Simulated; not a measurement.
All numbers below come from DFT PBE, scalar-relativistic, plane waves, PAW, and for the lanthanide a 4f-in-core norm-conserving potential. Settings: cutoff 630 eV, Γ-centred meshes spaced at most about 0.3 Å⁻¹, and about 0.25 Å⁻¹ or finer for metals (2π included), Gaussian smearing. No spin polarisation in the final relaxations.

These are static total energies at zero pressure.

Two forms of Dy₂B were relaxed alike.

1.

```
Dy B
1.0
     0.00000    3.19378    3.19378
     3.19378    0.00000    3.19378
     3.19378    3.19378    0.00000
Dy B
2 1
Direct
  0.75000 0.75000 0.75000
  0.25000 0.25000 0.25000
  0.00000 0.00000 0.00000
```

2.

```
Dy B
1.0
     3.71787    0.00000    0.00000
    -1.85893    3.21977    0.00000
     0.00000    0.00000    6.39597
Dy B
2 1
Direct
  0.66667 0.33333 0.78025
  0.33333 0.66667 0.21975
  0.00000 0.00000 0.00000
```

Question: Which is lower in energy, and by how much?

Answer: They are level within the accuracy (3 meV/atom apart, with cell 1 the lower in these runs). Cell 1 has the anti-fluorite type, space group Fm-3m (No. 225), 21.7 Å³/atom and no gap on its mesh; cell 2 has the anti-cadmium iodide type, space group P-3m1 (No. 164), 25.5 Å³/atom and no gap. Counting B atoms around Dy (those within 1.25 times the shortest such distance or 1.15 times the sum of covalent radii, 1.27 where that leaves under three), cell 1 has Dy 4 and cell 2 has Dy 3. Even the lower one lies +0.07 eV/atom against the reference forms of the elements (uncorrected), so neither is stable at this level. Both come from invented guesses.

The k mesh leaves some 4 meV/atom of noise in the energy of each metallic cell. Cells relaxed within their symmetry can be saddle points.

The lanthanide is trivalent by construction, without f bands, f moments or other valences.

Of two of the runs behind this (PBE cell relaxation; inputs of 3 atoms), the shorter needed 33 s of wall time and the longer 96 s, on one thread of Arm Neoverse V2. Launch command: `dft run input.yaml --threads 1 --pin off --max-ram 2560MiB --backend cpu --events-out ev --progress --plain --runs-dir out`. The hosts were shared, and the program was a development build.
